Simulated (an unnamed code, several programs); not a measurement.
Ga2AsN as one 4-atom ordering (P3m1) on the wurtzite lattice, relaxed with r2SCAN in the unnamed code (plane waves, PAW): space group P3m1 (No. 156), trigonal; conventional cell a = 3.583 Å, c = 6.005 Å, 16.69 Å³ an atom. N is surrounded by 4 Ga at 1.95–2.13 Å; As is surrounded by 4 Ga at 2.33–2.45 Å; Ga is surrounded by 1 N at 1.95 Å and 3 As at 2.33 Å; Ga is surrounded by 3 N at 2.13 Å and 1 As at 2.45 Å. The cell was then scaled with its shape and fractional coordinates held, which makes it stiffer than a relaxed compression. The structure was generated, not taken from experiment, and needn't be the ground state; spin polarisation is off.

| V (Å³/atom) | E (meV/atom) |
| --- | --- |
| 15.688 | 23.51 |
| 16.189 | 5.72 |
| 16.690 | 0.00 |
| 17.691 | 17.74 |

Question: Pass a cubic E = c₀ + c₁u + c₂u² + c₃u³, with u = V − 16.565 Å³, through these points.

Answer: c₀ = 0.39, c₁ = -5.784, c₂ = 21.429, c₃ = -2.3182 (meV and Å³).

Question: Where is the minimum, and what bulk modulus follows?

Answer: dE/du = 0 at u = +0.138, so V₀ = 16.70 Å³. B = V₀ d²E/dV² = 16.70 × (2c₂ + 6c₃u) = 16.70 × 40.938 = 684 meV/Å³, and 1 meV/Å³ is 0.16022 GPa: 110 GPa. A third-order Birch-Murnaghan fit to all five points gives 16.71 Å³ and 109 GPa.

Question: Predict the energy and the pressure at the withheld volume, 17.190 Å³.

Answer: With u = +0.625: E ≈ 4.58 meV and P = −dE/dV ≈ -2.93 GPa. The run gives 4.52 meV and, from its stress, -2.92 GPa.

Timing: 5 of the runs behind this (r2SCAN single point; inputs of 4 atoms) took 6.1 to 6.7 s of wall time each (median 6.2 s), on 2 threads of Arm Neoverse V1. Launch command: `dft run input.yaml --threads 2 --pin off --max-ram 2764MiB --backend cpu --events-out ev --progress --plain --runs-dir out`. The hosts were shared with other jobs. The unnamed code was a development build.
